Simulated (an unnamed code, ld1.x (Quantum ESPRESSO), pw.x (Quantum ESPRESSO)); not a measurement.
Hg (Z = 80): does the TM potential hold in the solid?

ld1.x (Quantum ESPRESSO) 7.5 input, shortened:

```
&input
   title='Hg', zed=80., rel=1, dft='PW', iswitch=3,
   config='[Xe] 4f14 5d10 6s1 6p0'
 /
 &inputp
   pseudotype=2, tm=.true., lloc=0,
   nlcc=.false.
 /
3
5P  2  1   6.00   0.00  1.70  1.70  0.0
5D  3  2  10.00   0.00  1.58  1.58  0.0
6S  1  0   1.00   0.00  1.75  1.75  0.0
 &test
   configts(1)='5p6 5d10 6s1 6p0'
 /
```

Atomic tests: cutoffs needed: 50 Ry and 80 Ry (the cutoffs (Ry, on a coarse ladder) from which the occupation-weighted sum of valence levels, in a spherical-Bessel basis at the reference potential, stays within 10 and 1 mRy of its value at 400 Ry); ghost test: no extra level below or beside the all-electron valence levels (p, d, s, f tested) (spherical-Bessel basis up to 400 Ry, 20 bohr box); largest excitation error: -1381 meV (all-electron minus pseudo) for 5p6 5d10 6s0 6p2, out of 7 test configurations.

Crystal test: bcc Hg in pw.x 7.5, no spin, 13³ k-points, Fermi–Dirac smearing 0.01 Ry, cutoffs 100/400 Ry. The reference is all-electron LAPW (unnamed code) with the same functional, mesh and smearing; V0 and B0 come from Birch–Murnaghan fits to the pressures at five volumes. Errors are pseudo minus all-electron; Δ is the rms difference of the E(V) curves that follow from these fits, minima aligned, over ±6 % about the mean V0. Mesh and smearing are coarse, so the numbers serve the comparison and aren't converged zero-temperature values; the lattice is a test structure that the element need not adopt.

All-electron: a0 = 3.562 Å (V0 = 22.59 Å³/atom), B0 = 47.8 GPa.

Q: How far does the potential miss the all-electron equation of state?

A: mean pressure error (GPa): +12.12. The pressure does not cross zero within the volumes sampled, so no fit is given. This is a poor potential for the solid.

| V (Å³/atom) | P all-electron (GPa) | P pseudo (GPa) |
| --- | --- | --- |
| 21.566 | 2.58 | 16.95 |
| 22.133 | 1.04 | 14.15 |
| 22.701 | -0.23 | 11.76 |
| 23.269 | -1.28 | 9.73 |
| 23.836 | -2.14 | 7.96 |

Q: At the middle volume, how do free energy and pressure move when the wave cutoff is lowered (ecutrho kept at four times it)?

A:

| cutoff (Ry) | shift of F (meV/atom) | shift of P (GPa) |
| --- | --- | --- |
| 45 | +315.2 | -13.66 |
| 60 | +41.5 | -0.65 |
| 80 | +7.8 | -0.28 |

Input at the middle volume:

```
&control
  calculation='scf', prefix='x', pseudo_dir='./', outdir='./tmp', tstress=.true., disk_io='low'
/
&system
  ibrav=0, nat=1, ntyp=1, ecutwfc=100, ecutrho=400, nbnd=17,
  occupations='smearing', smearing='fd', degauss=0.01
/
&electrons
  conv_thr=1e-09, mixing_beta=0.4, electron_maxstep=70
/
ATOMIC_SPECIES
Hg 1.0 Hg.UPF
CELL_PARAMETERS angstrom
  -1.78372678 1.78372678 1.78372678
  1.78372678 -1.78372678 1.78372678
  1.78372678 1.78372678 -1.78372678
ATOMIC_POSITIONS crystal
Hg 0.0000 0.0000 0.0000
K_POINTS automatic
13 13 13 0 0 0
```

```bash
pw.x < Hg.scf.in > Hg.scf.out
```

Lines of the output:

```
Message from routine setup:
     using ibrav=0 with symmetry is DISCOURAGED, use correct ibrav instead
     lattice parameter (alat)  =       5.8383  a.u.
     unit-cell volume          =     153.1939 (a.u.)^3
     number of electrons       =        18.00
     number of Kohn-Sham states=           17
     kinetic-energy cutoff     =     100.0000  Ry
     charge density cutoff     =     400.0000  Ry
     scf convergence threshold =      1.0E-09
     Exchange-correlation= PW
     number of k points=    84  Fermi-Dirac smearing, width (Ry)=  0.0100
     iteration #  1     ecut=   100.00 Ry     beta= 0.40
     total energy              =    -234.17291080 Ry
     estimated scf accuracy    <       1.80281048 Ry
     iteration #  2     ecut=   100.00 Ry     beta= 0.40
     total energy              =    -234.54983563 Ry
     estimated scf accuracy    <       0.00110438 Ry
     iteration #  3     ecut=   100.00 Ry     beta= 0.40
     total energy              =    -234.55062193 Ry
     estimated scf accuracy    <       0.00014296 Ry
     iteration #  4     ecut=   100.00 Ry     beta= 0.40
     total energy              =    -234.55062795 Ry
     estimated scf accuracy    <       0.00000095 Ry
     iteration #  5     ecut=   100.00 Ry     beta= 0.40
     total energy              =    -234.55062801 Ry
     estimated scf accuracy    <       0.00000013 Ry
     iteration #  6     ecut=   100.00 Ry     beta= 0.40
     total energy              =    -234.55062802 Ry
     estimated scf accuracy    <       0.00000001 Ry
     iteration #  7     ecut=   100.00 Ry     beta= 0.40
     the Fermi energy is    15.2475 ev
!    total energy              =    -234.55062802 Ry
     estimated scf accuracy    <          6.1E-11 Ry
     smearing contrib. (-TS)   =      -0.00058583 Ry
     The total energy is F=E-TS. E is the sum of the following terms:
     one-electron contribution =     -89.63579924 Ry
     hartree contribution      =      52.86415193 Ry
     xc contribution           =     -22.87520490 Ry
     ewald contribution        =    -174.90318998 Ry
     convergence has been achieved in   7 iterations
          total   stress  (Ry/bohr**3)                   (kbar)     P=      117.61
```

The run at the middle volume (84 k-points, 7 iterations) took about 20 s on one core of a shared host (Intel(R) Xeon(R) 6975P-C, 192 threads, 378 GiB, load 81).
